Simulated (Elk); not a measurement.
**Band table of a virtual crystal with nuclear charges 73.20**

```
cell (Å)
  0.0000 1.9891 1.9891
  1.9891 0.0000 1.9891
  1.9891 1.9891 0.0000
atom  nuclear charge  fractional position
  1  73.20  0.0000 0.0000 0.0000
```

The cell is a prototype at a set volume, not relaxed; it needn't be the stable phase.

Level of theory: DFT with PBE, scalar-relativistic, in Elk 11.2.3 (with local patches); a Γ-centred 17×17×17 k mesh, Fermi–Dirac smearing of 0.082 eV, R·Kmax = 7.5, lmax = 8, sphere radii Z=73.20 2.45 bohr, no spin polarisation. all-electron APW+lo with Dirac cores.

This run: fcc structure.

Fractional nuclear charges stand for the mean of neighbouring elements (virtual-crystal approximation).

Spin–orbit coupling is left out of the bands (the Dirac cores keep it), which matters for the heavy atoms. Elk's basis wasn't converged run by run.

Path points, in fractions of the reciprocal vectors: Γ (0.000, 0.000, 0.000), X (0.500, 0.000, 0.500), U (0.625, 0.250, 0.625), K (0.375, 0.375, 0.750), L (0.500, 0.500, 0.500), W (0.500, 0.250, 0.750). The distance column jumps between branches of the path. Levels in eV from the Fermi level; bands 5 to 17, counted from the lowest band of the run. The gap is zero.

```
# k(1/Å) point b5 b6 b7 b8 b9 b10 b11 b12 b13 b14 b15 b16 b17
0.000 Γ -20.65 -20.63 -20.63 -20.63 -20.55 -20.55 -20.55 -8.97 0.08 0.08 0.08 3.79 3.79
0.226 - -20.64 -20.63 -20.63 -20.63 -20.55 -20.55 -20.55 -8.64 -0.29 0.28 0.28 3.32 3.91
0.451 - -20.63 -20.63 -20.62 -20.62 -20.56 -20.56 -20.56 -7.70 -1.16 0.90 0.90 2.16 4.25
0.677 - -20.62 -20.61 -20.61 -20.61 -20.58 -20.57 -20.57 -6.41 -2.18 0.90 1.91 1.91 4.77
0.903 - -20.61 -20.60 -20.60 -20.60 -20.59 -20.58 -20.58 -5.36 -3.13 0.41 3.25 3.25 5.41
1.128 - -20.61 -20.60 -20.60 -20.60 -20.59 -20.59 -20.57 -5.17 -3.87 1.35 4.89 4.89 6.04
1.354 - -20.62 -20.60 -20.59 -20.59 -20.59 -20.59 -20.55 -5.46 -4.32 3.01 6.55 6.64 6.64
1.579 X -20.62 -20.60 -20.60 -20.60 -20.59 -20.59 -20.55 -5.62 -4.48 3.89 6.73 7.63 7.63
1.766 - -20.62 -20.60 -20.60 -20.60 -20.59 -20.59 -20.55 -5.43 -4.30 3.17 6.13 7.46 8.50
1.952 - -20.62 -20.61 -20.60 -20.60 -20.59 -20.58 -20.55 -4.96 -3.77 1.85 4.91 6.95 9.91
2.138 U -20.62 -20.62 -20.60 -20.60 -20.59 -20.58 -20.56 -4.34 -3.01 0.60 3.71 6.20 8.63
3.105 K -20.62 -20.62 -20.60 -20.60 -20.59 -20.58 -20.56 -4.34 -3.01 0.60 3.71 6.20 8.63
3.314 - -20.63 -20.61 -20.60 -20.60 -20.59 -20.57 -20.56 -3.57 -2.38 -0.55 2.62 5.17 8.14
3.524 - -20.63 -20.61 -20.60 -20.60 -20.59 -20.56 -20.56 -3.19 -2.07 -1.34 1.91 4.06 8.59
3.733 - -20.64 -20.61 -20.61 -20.59 -20.59 -20.57 -20.56 -4.05 -1.74 -1.20 1.61 2.96 8.03
3.943 - -20.63 -20.62 -20.60 -20.60 -20.59 -20.58 -20.56 -5.36 -1.73 -0.22 1.73 1.99 6.25
4.152 - -20.63 -20.63 -20.61 -20.60 -20.59 -20.57 -20.55 -6.71 -1.36 0.48 1.18 2.20 4.66
4.361 - -20.64 -20.63 -20.62 -20.62 -20.57 -20.56 -20.55 -7.88 -0.76 0.56 0.57 2.88 3.89
4.571 - -20.65 -20.63 -20.63 -20.63 -20.55 -20.55 -20.55 -8.68 -0.18 0.20 0.24 3.52 3.77
4.780 Γ -20.65 -20.63 -20.63 -20.63 -20.55 -20.55 -20.55 -8.97 0.08 0.08 0.08 3.79 3.79
5.008 - -20.65 -20.63 -20.63 -20.63 -20.55 -20.55 -20.55 -8.63 -0.21 0.23 0.23 3.63 3.63
5.236 - -20.64 -20.62 -20.62 -20.62 -20.57 -20.57 -20.55 -7.72 -0.78 0.55 0.55 3.41 3.41
5.464 - -20.64 -20.61 -20.61 -20.61 -20.58 -20.58 -20.55 -6.58 -1.09 0.57 0.57 3.82 3.82
5.692 - -20.65 -20.61 -20.61 -20.58 -20.58 -20.58 -20.54 -5.79 -0.58 0.24 0.24 4.94 4.94
5.920 - -20.65 -20.62 -20.62 -20.57 -20.57 -20.57 -20.54 -5.57 -0.09 -0.09 0.59 6.16 6.16
6.148 L -20.66 -20.63 -20.63 -20.57 -20.57 -20.57 -20.54 -5.56 -0.21 -0.21 1.25 6.73 6.73
6.334 - -20.65 -20.63 -20.62 -20.57 -20.57 -20.56 -20.54 -5.32 -0.60 -0.01 1.05 6.65 7.12
6.520 - -20.64 -20.62 -20.62 -20.58 -20.57 -20.56 -20.55 -4.68 -1.44 0.47 0.59 6.39 8.13
6.706 - -20.63 -20.62 -20.62 -20.58 -20.58 -20.57 -20.56 -3.78 -2.32 -0.28 1.48 6.02 9.38
6.893 - -20.62 -20.62 -20.61 -20.59 -20.58 -20.58 -20.56 -3.03 -2.79 -0.94 2.25 6.02 10.61
7.079 - -20.62 -20.62 -20.60 -20.60 -20.59 -20.58 -20.55 -3.48 -1.93 -1.39 2.26 6.95 10.81
7.265 W -20.62 -20.62 -20.61 -20.59 -20.59 -20.59 -20.55 -3.64 -1.55 -1.55 2.05 7.62 11.95
7.462 - -20.62 -20.61 -20.61 -20.59 -20.59 -20.59 -20.55 -4.05 -2.78 -0.09 2.77 7.62 11.18
7.660 - -20.62 -20.61 -20.60 -20.59 -20.59 -20.59 -20.55 -4.81 -3.71 1.51 4.38 7.64 9.86
7.857 - -20.62 -20.60 -20.60 -20.59 -20.59 -20.58 -20.55 -5.40 -4.28 3.06 6.00 7.63 8.42
8.054 X -20.62 -20.60 -20.60 -20.60 -20.59 -20.59 -20.55 -5.62 -4.48 3.89 6.73 7.63 7.63
```

Timing: the Elk run behind this took 29 s of wall time on one thread of Arm Neoverse V1. Command: `OMP_NUM_THREADS=1 elk`. The host was shared with other jobs.
